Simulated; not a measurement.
**Structure search: one Lu₂Ag₂I₃ candidate**

All numbers below come from DFT PBE, scalar-relativistic, plane waves, PAW. Cutoff 420 eV, Gaussian smearing, Γ-centred meshes. Cell and atoms relax first on a coarse mesh, the cell is then made exact in the group found at 0.06 to 0.08 Å, and last on a converged mesh; the steps can't lower the symmetry of their start. No spin polarisation.

The guess for Lu₂Ag₂I₃ was made by a generator: species swapped into a database cell of Tb2Al3Si2 (C2/m, No. 12), with Lu on the Tb sites, I on the Al sites and Ag on the Si sites. Lengths were set from tabulated atomic sizes, so they are only a guess.

```xyz
7
Lattice="6.1234 -2.4291 0.0000 6.1234 2.4291 0.0000 -1.5307 0.0000 7.7947" Properties=species:S:1:pos:R:3 pbc="T T T"
Lu    7.0968    0.0000    2.5118
Lu    3.6193    0.0000    5.2829
Ag    0.1599    0.0000    4.9917
Ag   10.5562    0.0000    2.8030
I     0.0000    0.0000    0.0000
I     3.5427    0.0000    1.0429
I     7.1734    0.0000    6.7518
```

The zero of energy is the elements' standard structures at the same level; no fitted shifts are applied.

Question: Describe the relaxed structure.

Answer: The symmetry stays C2/m (No. 12). The volume per atom shrinks by 5.2 %, from 33.1 to 31.4 Å³. The shortest distance goes from 2.87 Å (Ag–Ag) to 2.90 Å (Ag–Ag). The end is written in a standard setting, so origin, axes and order of atoms can differ from the start's. Conventional cell: a = 13.709 Å, b = 3.848 Å, c = 9.147 Å, β = 114.3°. Lu is surrounded by 3 Ag at 2.94–3.03 Å, 2 I at 3.05 Å and 2 I at 3.34 Å; around Ag lie 1 Ag at 2.90 Å, 3 Lu at 2.94–3.03 Å, 2 I at 3.24 Å, 2 Ag at 3.85 Å and 3 I at 3.99–4.15 Å; I on a site of symmetry 2/m has 4 Lu at 3.34 Å, 4 I at 3.85–3.88 Å, 2 Ag at 3.99 Å and 4 I at 4.29 Å; I on a site of symmetry m has 2 Lu at 3.05 Å, 2 Ag at 3.24 Å, 5 I at 3.85–4.03 Å, 2 Ag at 4.15 Å and 2 I at 4.29 Å.

```cif
data_structure
_symmetry_space_group_name_H-M 'C2/m'
_symmetry_Int_Tables_number 12
_cell_length_a 13.7090
_cell_length_b 3.8480
_cell_length_c 9.1471
_cell_angle_alpha 90.000
_cell_angle_beta 114.335
_cell_angle_gamma 90.000
_cell_volume 439.66
loop_
_atom_site_label
_atom_site_type_symbol
_atom_site_symmetry_multiplicity
_atom_site_Wyckoff_symbol
_atom_site_fract_x
_atom_site_fract_y
_atom_site_fract_z
_atom_site_occupancy
Lu1 Lu 4 i 0.66778 0.00000 0.29500 1
Ag1 Ag 4 i 0.09810 0.00000 0.47579 1
I1 I 2 a 0.00000 0.00000 0.00000 1
I2 I 4 i 0.81018 0.50000 0.21215 1
```

Question: How does it come out in energy, and is it a metal?

Answer:

- Formation energy: −0.48 eV/atom
- Gap on the 8×8×4 mesh of the 7-atom cell: 0 eV (a metal)

It lies below the elements, which doesn't yet make it stable against other compounds or structures.

The last run used Gaussian smearing of 0.10 eV. Spin–orbit coupling, which can matter for I, is left out. An odd number of electrons in the primitive cell allows no gap without spin; a larger cell or a magnetic state could open one. The reference form of I is held partly by dispersion forces, which this level lacks. Symmetry constrained the relaxation, so the result can be a saddle point.

Run times: of two of the runs behind this (PBE cell relaxation; inputs of 7 atoms), the shorter needed 7 min of wall time and the longer 14 min, on one thread of Arm Neoverse V1. Launch command: `dft run input.yaml --threads 1 --pin off --max-ram 2560MiB --backend cpu --events-out ev --progress --plain --runs-dir out`. The hosts were shared, so the times are rough. The program was a development build.
